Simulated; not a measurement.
# armchair WS2 nanoribbon (N = 5, bare edges): bands under strain

What gap, if any, does the armchair WS2 nanoribbon (N = 5, bare edges) have, and how does it change under strain?

Program: an electronic-structure code. Level of theory: DFT PBE, plane waves, PAW; relaxation of a wire's period, in the first sound run; inputs show where later runs differ. Results are calculated unless marked as measured.

## 1. Starting point

The cell holds 15 atoms: 5 W and 10 S. Its edges and angles: a = 13.360 Å, b = 10.140 Å, c = 5.508 Å, α = 90.0°, β = 90.0°, γ = 90.0°. Vacuum lies along a and b. The structure's axis is c.

## 2. Relaxation of atoms and period

Band widths follow the bond lengths, so the wire is relaxed first. The atoms and the third cell vector are free; the box across stays fixed as vacuum. Moments are seeded so that a magnetic state can form if it lies lower. A Fermi-Dirac smearing is set since the result may be a metal. The pressure printed is a third of the stress's trace over the whole box, vacuum included; only the stress along the axis is relaxed.

input.yaml

```yaml
crystal:
  lattice:
    - [13.36, 0.0, 0.0]
    - [0.0, 10.14, 0.0]
    - [0.0, 0.0, 5.5079215681]
  atoms:
    - { symbol: W, position: [0.261976048, 0.5, 0.0], spin: 0.3 }
    - { symbol: W, position: [0.5, 0.5, 0.0] }
    - { symbol: W, position: [0.738023952, 0.5, 0.0], spin: 0.3 }
    - { symbol: S, position: [0.261976048, 0.654832347, 0.333333333] }
    - { symbol: S, position: [0.261976048, 0.345167653, 0.333333333] }
    - { symbol: S, position: [0.5, 0.654832347, 0.333333333] }
    - { symbol: S, position: [0.5, 0.345167653, 0.333333333] }
    - { symbol: S, position: [0.738023952, 0.654832347, 0.333333333] }
    - { symbol: S, position: [0.738023952, 0.345167653, 0.333333333] }
    - { symbol: W, position: [0.380988024, 0.5, 0.5] }
    - { symbol: W, position: [0.619011976, 0.5, 0.5] }
    - { symbol: S, position: [0.380988024, 0.654832347, 0.833333333] }
    - { symbol: S, position: [0.380988024, 0.345167653, 0.833333333] }
    - { symbol: S, position: [0.619011976, 0.654832347, 0.833333333] }
    - { symbol: S, position: [0.619011976, 0.345167653, 0.833333333] }
magnetization:
  spin_polarized: true
kpoints:
  mp_grid: { grid: [1, 1, 15] }
scf:
  occupations: { method: fermi_dirac, width: 0.05 }
hamiltonian:
  xc: pbe
relax:
  cell: { fix: [a, b, alpha, beta, gamma] }
  max_steps: 45
  f_tol: 0.03
```

Launch:

```console
> dft run input.yaml --threads 4 --pin off --max-ram 16384MiB --backend cpu --events-out ev --progress --plain --runs-dir out
```

Numbers of over 12 decimals in the logs are rounded to 6 here.

The program printed:

```text
Engine: dft, x86_64-unknown-linux-gnu
Pseudopotentials: kind: paw
Pseudopotential: W, paw, valence charge 14, recommended cutoff 420 eV (normal), W.paw
Pseudopotential: S, paw, valence charge 6, recommended cutoff 420 eV (normal), S.paw
Functional definition: PBE
  parameter kappa = 0.804
  parameter beta = 0.066725
  exchange = pbe_x(kappa = kappa, mu = beta*pi^2/3)
  correlation = pbe_c(beta = beta)
Crystal: 15 atoms, lattice volume = 746.160 Å³
Basis set: ecut = 420 eV, 14575 PW (Γ), exchange–correlation on 180×144×80 points (8 copies of the dense FFT grid, shifted against one another)
Bands: 81, of which v1, the nominal top of the filled ones, is band 65 counted from 1 (64 counted from 0)
Symmetry: 4 space group operations
Space group: Pmm2 (ITA 25), of the structure as read, at distance tolerance 9.1e-5 Å
Magnetic group: BNS 25.57 (UNI 155), of the structure as read, at distance tolerance 9.1e-5 Å
k-points: 8 of 15 (time reversal used)
Non-local potential: W, projectors of the file, l = 0: 3, l = 1: 2, l = 2: 2, l = 3: 1
Non-local potential: S, projectors of the file, l = 0: 2, l = 1: 2, l = 2: 2
PAW form: soft (Blöchl's): semilocal exchange-correlation on the pseudo side does not see the compensation charge
PAW one-centre angular grid: W, 590 points (default); XC on 64 Gauss nodes
PAW one-centre angular grid: S, 110 points (default); XC on 64 Gauss nodes
Initial density: superposition of atomic densities (neutral atoms: chi_scale 0, normalization atom)
Starting moments: Σ|m| = 0.6 μB on 2 of 15 sites
Initial wavefunctions: pseudopotential atomic-orbital guess
Functional: x = pbe(κ = 0.804, μ = 0.219515), c = pbe(β = 0.066725)
SCF iter   1: F=—  HF=-60952.001228 eV  |F-HF|=—  |Δ(HF+E_count)|=         —  Δρ=1.78e-2 (↑1.78e-2 ↓1.69e-2)  dr2=1.87e1  dr2_m=1.18e-2  M=0.021 μB ∫|m|=0.499 μB  β_m=0.30  ethr=3.10e-3  ⟨swp⟩=8.4  Hψ=5878  notcnv=0
Mixer restart at iter 1: flushing history
preconditioner: auto → Resta (q_TF=auto, 2.039 Å⁻¹)  ε∞=3.7  [insulator: Δε(μ)=0.323 eV  Ē_g=7.895 eV  σ=0.050 eV  W_gap=0.92  n_scr=108 (ndim 8)  ℏωp=12.9 eV  f_vac=0.523  D(μ)=0.46/eV (n_scr^D=0)  ε∞_Penn≈3.7  vacuum switching on, ρ_ref=4.5e-3 e/Å³]
spin=Collinear: Resta preconditioning applied to the charge; magnetization (m = ρ↑ − ρ↓) channel mixes plain (no charge-response kernel on spin).
SCF iter   2: F=—  HF=-60948.589892 eV  |F-HF|=—  |Δ(HF+E_count)|=    3.41e0  Δρ=1.01e-2 (↑1.01e-2 ↓1.00e-2)  dr2=4.88e0  dr2_m=5.21e-3  M=0.059 μB ∫|m|=0.475 μB  β_m=0.43  ethr=3.10e-3  ⟨swp⟩=3.0  Hψ=2438  notcnv=0  defer=48
SCF iter   3: F=—  HF=-60947.451533 eV  |F-HF|=—  |Δ(HF+E_count)|=    1.14e0  Δρ=4.33e-3 (↑4.06e-3 ↓4.33e-3)  dr2=6.00e-1  dr2_m=1.22e-3  M=0.134 μB ∫|m|=0.419 μB  β_m=0.61  ethr=3.10e-3  ⟨swp⟩=2.4  Hψ=2053  notcnv=0  defer=48
SCF iter   4: F=—  HF=-60947.588107 eV  |F-HF|=—  |Δ(HF+E_count)|=   1.37e-1  Δρ=1.64e-3 (↑1.64e-3 ↓1.55e-3)  dr2=2.24e-1  dr2_m=3.84e-4  M=0.119 μB ∫|m|=0.362 μB  β_m=0.56  ethr=4.61e-4  ⟨swp⟩=3.0  Hψ=2387  notcnv=0  defer=52
SCF iter   5: F=—  HF=-60947.574028 eV  |F-HF|=—  |Δ(HF+E_count)|=         —  Δρ=9.69e-4 (↑8.94e-4 ↓9.69e-4)  dr2=4.79e-2  dr2_m=1.02e-3  M=0.088 μB ∫|m|=0.267 μB  β_m=0.56  ethr=1.72e-4  ⟨swp⟩=3.0  Hψ=2095  notcnv=0  defer=55
SCF iter   6: F=—  HF=-60947.572861 eV  |F-HF|=—  |Δ(HF+E_count)|=   1.17e-3  Δρ=3.62e-4 (↑3.50e-4 ↓3.62e-4)  dr2=5.21e-3  dr2_m=3.09e-4  M=0.081 μB ∫|m|=0.232 μB  β_m=0.58  ethr=3.68e-5  ⟨swp⟩=2.0  Hψ=2016  notcnv=0  defer=55
SCF iter   7: F=—  HF=-60947.573387 eV  |F-HF|=—  |Δ(HF+E_count)|=   5.25e-4  Δρ=2.55e-4 (↑2.45e-4 ↓2.55e-4)  dr2=2.38e-3  dr2_m=1.88e-4  M=0.073 μB ∫|m|=0.207 μB  β_m=0.67  ethr=4.01e-6  ⟨swp⟩=2.0  Hψ=1818  notcnv=0  defer=55
SCF iter   8: F=—  HF=-60947.573810 eV  |F-HF|=—  |Δ(HF+E_count)|=   4.23e-4  Δρ=1.38e-4 (↑1.38e-4 ↓1.32e-4)  dr2=7.89e-4  dr2_m=5.77e-5  M=0.062 μB ∫|m|=0.167 μB  β_m=0.59  ethr=1.83e-6  ⟨swp⟩=2.0  Hψ=1854  notcnv=0  defer=56
SCF iter   9: F=—  HF=-60947.573804 eV  |F-HF|=—  |Δ(HF+E_count)|=   5.77e-6  Δρ=1.07e-4 (↑1.07e-4 ↓6.21e-5)  dr2=1.69e-4  dr2_m=3.72e-5  M=0.055 μB ∫|m|=0.150 μB  β_m=0.62  ethr=6.07e-7  ⟨swp⟩=2.0  Hψ=1821  notcnv=0  defer=55
SCF iter  10: F=—  HF=-60947.573869 eV  |F-HF|=—  |Δ(HF+E_count)|=   6.48e-5  Δρ=6.25e-5 (↑5.61e-5 ↓6.25e-5)  dr2=7.18e-6  dr2_m=2.33e-5  M=0.048 μB ∫|m|=0.127 μB  β_m=0.81  ethr=1.30e-7  ⟨swp⟩=2.1  Hψ=1896  notcnv=0  defer=55
SCF iter  11: F=—  HF=-60947.573950 eV  |F-HF|=—  |Δ(HF+E_count)|=   8.06e-5  Δρ=4.80e-5 (↑4.80e-5 ↓4.26e-5)  dr2=2.50e-6  dr2_m=1.37e-5  M=0.038 μB ∫|m|=0.100 μB  β_m=0.74  ethr=5.52e-9  ⟨swp⟩=3.1  Hψ=2905  notcnv=0  defer=55
SCF iter  12: F=—  HF=-60947.574032 eV  |F-HF|=—  |Δ(HF+E_count)|=   8.29e-5  Δρ=2.99e-5 (↑2.99e-5 ↓2.29e-5)  dr2=6.04e-6  dr2_m=4.29e-6  M=0.022 μB ∫|m|=0.057 μB  β_m=0.85  ethr=1.92e-9  ⟨swp⟩=4.0  Hψ=3536  notcnv=0  defer=55
SCF iter  13: F=—  HF=-60947.574066 eV  |F-HF|=—  |Δ(HF+E_count)|=   3.37e-5  Δρ=1.26e-5 (↑1.15e-5 ↓1.26e-5)  dr2=2.64e-6  dr2_m=7.34e-7  M=0.009 μB ∫|m|=0.023 μB  β_m=0.91  ethr=1.92e-9  ⟨swp⟩=4.0  Hψ=3476  notcnv=0  defer=55
SCF iter  14: F=—  HF=-60947.574073 eV  |F-HF|=—  |Δ(HF+E_count)|=   6.94e-6  Δρ=5.37e-6 (↑5.05e-6 ↓5.37e-6)  dr2=7.88e-7  dr2_m=1.05e-7  M=0.003 μB ∫|m|=0.007 μB  β_m=0.90  ethr=1.92e-9  ⟨swp⟩=3.1  Hψ=2756  notcnv=0  defer=55
SCF iter  15: F=—  HF=-60947.574074 eV  |F-HF|=—  |Δ(HF+E_count)|=   7.08e-7  Δρ=3.04e-6 (↑2.46e-6 ↓3.04e-6)  dr2=2.40e-7  dr2_m=2.97e-8  M=0.001 μB ∫|m|=0.003 μB  β_m=0.85  ethr=6.06e-10  ⟨swp⟩=2.7  Hψ=2408  notcnv=0  defer=55
SCF iter  16: F=—  HF=-60947.574074 eV  |F-HF|=—  |Δ(HF+E_count)|=   1.40e-7  Δρ=1.93e-6 (↑1.61e-6 ↓1.93e-6)  dr2=1.54e-7  dr2_m=1.19e-8  M=0.001 μB ∫|m|=0.002 μB  β_m=0.80  ethr=1.85e-10  ⟨swp⟩=2.1  Hψ=2317  notcnv=0  defer=55
SCF iter  17: F=—  HF=-60947.574074 eV  |F-HF|=—  |Δ(HF+E_count)|=   4.67e-8  Δρ=1.16e-6 (↑1.16e-6 ↓8.96e-7)  dr2=4.03e-8  dr2_m=4.09e-9  M=0.000 μB ∫|m|=0.001 μB  β_m=0.77  ethr=1.19e-10  ⟨swp⟩=2.1  Hψ=2296  notcnv=0  defer=55
SCF iter  18: F=—  HF=-60947.574074 eV  |F-HF|=—  |Δ(HF+E_count)|=   8.35e-9  Δρ=7.69e-7 (↑7.69e-7 ↓6.75e-7)  dr2=2.10e-8  dr2_m=2.28e-9  M=0.000 μB ∫|m|=0.000 μB  β_m=0.76  ethr=3.10e-11  ⟨swp⟩=2.0  Hψ=1841  notcnv=0  defer=55
SCF iter  19: F=—  HF=-60947.574074 eV  |F-HF|=—  |Δ(HF+E_count)|=   4.87e-9  Δρ=5.47e-7 (↑4.70e-7 ↓5.47e-7)  dr2=1.21e-8  dr2_m=1.06e-9  M=0.000 μB ∫|m|=0.000 μB  β_m=0.65  ethr=1.61e-11  ⟨swp⟩=2.0  Hψ=2055  notcnv=0  defer=55
[...]
eigensolver tolerance schedule: the retry pair's looser diagonalisation over-reported the residual by 2934.44 of it (diagonalisation noise at 0.58 of the residual, at the tolerance the schedule requests for it); recorded, not acted on — ethr = c·dr2/N_el stays at c = 1.0e-1
preconditioner: auto → Resta (q_TF=auto, 2.042 Å⁻¹)  ε∞=4.0  [insulator: Δε(μ)=0.449 eV  Ē_g=7.445 eV  σ=0.050 eV  W_gap=0.97  n_scr=108 (ndim 8)  ℏωp=13.0 eV  f_vac=0.543  D(μ)=0.31/eV (n_scr^D=0)  ε∞_Penn≈4.0  vacuum switching on, ρ_ref=4.0e-3 e/Å³]
spin=Collinear: Resta preconditioning applied to the charge; magnetization (m = ρ↑ − ρ↓) channel mixes plain (no charge-response kernel on spin).
SCF iter   2: F=—  HF=-60948.900848 eV  |F-HF|=—  |Δ(HF+E_count)|=   3.01e-6  Δρ=1.95e-6 (↑1.94e-6 ↓1.95e-6)  dr2=5.49e-8  dr2_m=8.73e-11  M=-0.000 μB ∫|m|=0.000 μB  β_m=0.61  ethr=1.33e-10  ⟨swp⟩=4.0  Hψ=3876  notcnv=0
SCF iter   3: F=—  HF=-60948.900848 eV  |F-HF|=—  |Δ(HF+E_count)|=   1.28e-8  Δρ=9.59e-7 (↑9.59e-7 ↓9.38e-7)  dr2=3.48e-8  dr2_m=4.14e-11  M=-0.000 μB ∫|m|=0.000 μB  β_m=0.64  ethr=4.22e-11  ⟨swp⟩=2.0  Hψ=1846  notcnv=0
SCF iter   4: F=—  HF=-60948.900848 eV  |F-HF|=—  |Δ(HF+E_count)|=   1.18e-9  Δρ=3.26e-7 (↑2.70e-7 ↓3.26e-7)  dr2=6.36e-9  dr2_m=1.60e-11  M=-0.000 μB ∫|m|=0.000 μB  β_m=0.65  ethr=2.68e-11  ⟨swp⟩=2.0  Hψ=1680  notcnv=0
SCF iter   5: F=—  HF=-60948.900848 eV  |F-HF|=—  |Δ(HF+E_count)|=   1.06e-9  Δρ=1.14e-7 (↑9.57e-8 ↓1.14e-7)  dr2=5.89e-10  dr2_m=7.17e-12  M=-0.000 μB ∫|m|=0.000 μB  β_m=0.79  ethr=4.90e-12  ⟨swp⟩=2.0  Hψ=1850  notcnv=0
SCF iter   6: F=—  HF=-60948.900848 eV  |F-HF|=—  |Δ(HF+E_count)|=  5.82e-11  Δρ=8.56e-8 (↑8.56e-8 ↓6.85e-8)  dr2=4.96e-10  dr2_m=1.42e-12  M=-0.000 μB ∫|m|=0.000 μB  β_m=0.74  ethr=1.00e-12  ⟨swp⟩=2.0  Hψ=1797  notcnv=0
SCF iter   7: F=—  HF=-60948.900848 eV  |F-HF|=—  |Δ(HF+E_count)|=  1.46e-11  Δρ=6.83e-8 (↑6.83e-8 ↓5.82e-8)  dr2=3.79e-10  dr2_m=6.08e-13  M=-0.000 μB ∫|m|=0.000 μB  β_m=0.65  ethr=1.00e-12  ⟨swp⟩=1.1  Hψ=1297  notcnv=0
SCF iter   8: F=-60948.900848 eV  HF=-60948.900848 eV  |F-HF|=1.09e-10  |Δ(HF+E_count)|=  2.18e-11  Δρ=3.65e-8 (↑3.65e-8 ↓2.92e-8)  dr2=1.11e-10  dr2_m=2.79e-13  M=-0.000 μB ∫|m|=0.000 μB  ethr=1.00e-12  ⟨swp⟩=2.8  Hψ=3618  notcnv=0
the starting moments were not kept: the SCF closed with an absolute magnetisation of 3.8e-6 μB, where they sum to 0.6 μB in size (2 sites). That is at most 0.1 of that sum. Measured as dr2_m measures the in/out step, that magnetisation stands 5.7e-13 eV from none, at or under the dr2_threshold of 1.5e-10 eV: it is no larger than a step whose dr2_m would equal this threshold.
SCF 8 converged in 8 iterations: F = -60948.900848 eV  dr2 = 1.11e-10
  greatest PAW one-centre occupation: 1.000 electrons in one spin orbital (limit 2), on the W atom at site 9 (counted from 0), in its partial waves of l = 0
relax step   8: F+E_penalty+E_count = -60948.90084756 eV  Δ(F+E_penalty+E_count) = +3.666e-4 eV  max|allowed force component| = 1.582e-2 eV/Å  Δτ_max = 0.0000 Å  P = +0.009 GPa  Ω = 739.781 Å³  fix = [a, b, alpha, beta, gamma]  reactions: a -0.011, b +0.050 GPa  stress off target by 1.08e-2 GPa on what of the cell is left free  SCF on the basis re-selected at this cell (its energy is not comparable with the rows above)  (8 SCF iters)
basis re-selected at this cell: Δ(F+E_penalty+E_count) = +3.666e-4 eV, ΔP = +0.000 GPa vs the last step (what re-selecting the basis moved, of the pressure what is left beyond the Pulay correction that the steps carried, after the strain that the cell walked since its last selection, with what the two solves' SCF thresholds leave and, on support functions, any second-order correction that the steps lacked; it is no m [...]
SCF converged after 8 iterations
Magnetization: -0.0000 μB (65.0000 up, 65.0000 down)
Absolute magnetization: 0.0000 μB (∫|ρ↑−ρ↓|, with the PAW one-centre terms)
Spin contamination: 0.0000 ħ² per cell (⟨S²⟩ above its minimum at these occupations)
Per-site moments (μB) at R_I (Å): [(-3.9609279563469086e-7, 0.940426), (1.8148848402497762e-7, 1.002358), (-3.960927955307533e-7, 0.940426), (5.291923297352451e-8, 0.940426), (5.291923293557068e-8, 0.940426), (-3.432148927754915e-8, 1.002358), (-3.4321489290718364e-8, 1.002358), (5.291923295603749e-8, 0.940426), (5.291923294190431e-8, 0.940426), (3.236400305624663e-7, 0.978671), (3.236400304967043e-7, 0.978671), (2.871961207538292e-10, 0.978671), (2.871961353120778e-10, 0.978671), (2.8719612202802816e-10, 0.978671), (2.8719614210341366e-10, 0.978671)]
Free energy (F): -60948.900848 eV
Harris-Foulkes:  -60948.900848 eV  (|F-HF|=1.09e-10)
Internal energy: -60948.896033 eV  (E = F + TS)
E sigma→0 (E₀):  -60948.898440 eV
Entropy (-TS):   -0.004814 eV (-0.321 meV/atom)
Fermi energy:    0.834594 eV
--- Per-component energies (eV) ---
  E_band       = -2287.634738
  E_kinetic    = 3314.035568
  E_local      = -32929.658719  (includes V_loc(G=0)·N_el)
  E_nonlocal   = 289.834655
  E_hartree    = 14886.319129
  E_xc         = -2299.369299
  E_vxc        = -2059.291911  (∫ρ·V_xc dr)
  E_paw        = -48815.639240  (= ΣΔE_a)
  E_vpaw       = -675.192682  (= ΣTr[D̂ρ^β])
  E_aug_tail   = -0.000289  (compensation charges beyond the density's cutoff)
  E_ewald      = 4605.582162
  E_smearing   = -0.004814  (= −TS)
  E_closure    = -0.000000  (closes the sum)
  Σ components = -60948.900848   (vs F -60948.900848, Δ=0.00e0)
--- Forces (eV/Å), atoms counted from 1 ---
  atom   1  W      0.00060681     0.00000000     0.00308460
  atom   2  W      0.00000000    -0.00000000    -0.01581887
  atom   3  W     -0.00060681     0.00000000     0.00308460
  atom   4  S      0.00194075     0.00370185     0.00440357
  atom   5  S      0.00194075    -0.00370185     0.00440357
  atom   6  S     -0.00000000     0.00341965     0.00157907
  atom   7  S     -0.00000000    -0.00341965     0.00157907
  atom   8  S     -0.00194075     0.00370185     0.00440357
  atom   9  S     -0.00194075    -0.00370185     0.00440357
  atom  10  W      0.00628147    -0.00000000    -0.00383419
  atom  11  W     -0.00628147    -0.00000000    -0.00383419
  atom  12  S      0.00375161    -0.00016476    -0.00086468
  atom  13  S      0.00375161     0.00016476    -0.00086468
  atom  14  S     -0.00375161    -0.00016476    -0.00086468
  atom  15  S     -0.00375161     0.00016476    -0.00086468
  max |Σ_I F_I| component: 4.35e-6 eV/Å
--- Stress (GPa, compression-positive) ---
       -0.010726      -0.000000       0.000000
       -0.000000       0.050014      -0.000000
        0.000000      -0.000000      -0.010803
  P = ⅓ Tr σ = 0.0095 GPa (0.095 kbar)
--- Relaxed structure (7 steps of the walk, 7 accepted, 1 SCFs on fresh bases) ---
  F+E_penalty+E_count = -60948.90084756 eV   max|allowed force component| = 1.582e-2 eV/Å   (the final SCF, on the basis selected at the relaxed cell)
  cell:  # Å, volume = 739.7812 Å³
    - [13.36, 0, 0]
    - [0, 10.14, 0]
    - [0, 0, 5.460833]
  atoms:
    - { symbol: W, position: [0.281122, 0.5, 0.034012] }
    - { symbol: W, position: [0.5, 0.5, -0.015724] }
    - { symbol: W, position: [0.718878, 0.5, 0.034012] }
    - { symbol: S, position: [0.253177, 0.657746, 0.323535] }
    - { symbol: S, position: [0.253177, 0.342254, 0.323535] }
    - { symbol: S, position: [0.5, 0.646995, 0.335710] }
    - { symbol: S, position: [0.5, 0.353005, 0.335710] }
    - { symbol: S, position: [0.746823, 0.657746, 0.323535] }
    - { symbol: S, position: [0.746823, 0.342254, 0.323535] }
    - { symbol: W, position: [0.372240, 0.5, 0.510142] }
    - { symbol: W, position: [0.627760, 0.5, 0.510142] }
    - { symbol: S, position: [0.381908, 0.661401, 0.823797] }
    - { symbol: S, position: [0.381908, 0.338599, 0.823797] }
    - { symbol: S, position: [0.618092, 0.661401, 0.823797] }
    - { symbol: S, position: [0.618092, 0.338599, 0.823797] }
```

Run time: 2.8 min. Hardware: 4 threads of Intel Xeon Platinum 8375C at 2.90GHz (Ice Lake), shared host; peak memory 1.9 GiB.

Step by step:

| step | energy less that of the first step (eV) | largest force component (eV/Å) | pressure (GPa) | volume (Å³) |
| --- | --- | --- | --- | --- |
| 1 | 0.0000 | 2.4933 | -1.52 | 746.16 |
| 2 | -1.0822 | 0.7181 | 0.14 | 738.30 |
| 3 | -1.2998 | 0.2397 | 0.22 | 738.06 |
| 4 | -1.3238 | 0.1298 | -0.05 | 739.10 |
| 5 | -1.3261 | 0.0711 | 0.04 | 739.60 |
| 6 | -1.3264 | 0.0766 | 0.02 | 739.24 |
| 7 | -1.3271 | 0.0157 | 0.01 | 739.78 |
| 8* | -1.3268 | 0.0158 | 0.01 | 739.78 |

Relaxation steps marked * repeat the geometry before them on a plane-wave basis chosen anew for their cell, so energy and pressure can jump there.

Forces are held to the 4 operations that the run works with; a distortion that breaks them can't arise in this run.

| cell as run | before | after | change |
| --- | --- | --- | --- |
| c (Å) | 5.508 | 5.461 | -0.9 % |

The atoms that moved most (Å, along periodic axes as changes of fractional coordinates times the final cell, across vacuum about the mean position):

| atom | dx | dy | dz | length |
| --- | --- | --- | --- | --- |
| W3 | -0.256 | 0.000 | 0.186 | 0.316 |
| W1 | 0.256 | 0.000 | 0.186 | 0.316 |
| S8 | 0.118 | 0.030 | -0.054 | 0.133 |
| S9 | 0.118 | -0.030 | -0.054 | 0.133 |
| S4 | -0.118 | 0.030 | -0.054 | 0.133 |
| S5 | -0.118 | -0.030 | -0.054 | 0.133 |
| W10 | -0.117 | 0.000 | 0.055 | 0.129 |
| W11 | 0.117 | 0.000 | 0.055 | 0.129 |

Numbers from this step:

```
energy at zero smearing    : -60948.8984 eV
cell length along the wire : 5.461 Å
```

The cell's length comes to 5.461 Å with no moment.

[end of part 1 of 3]

[Logs are printed without paths, hosts, clocks, repeated set-up lines and the standing remarks that a program may print on its own settings, such as how far it seeks lower states.]

[Hosts, paths, dates, database ids (printed as entryN), source tags and the programs' standing remarks are cut or masked in the printed files.]
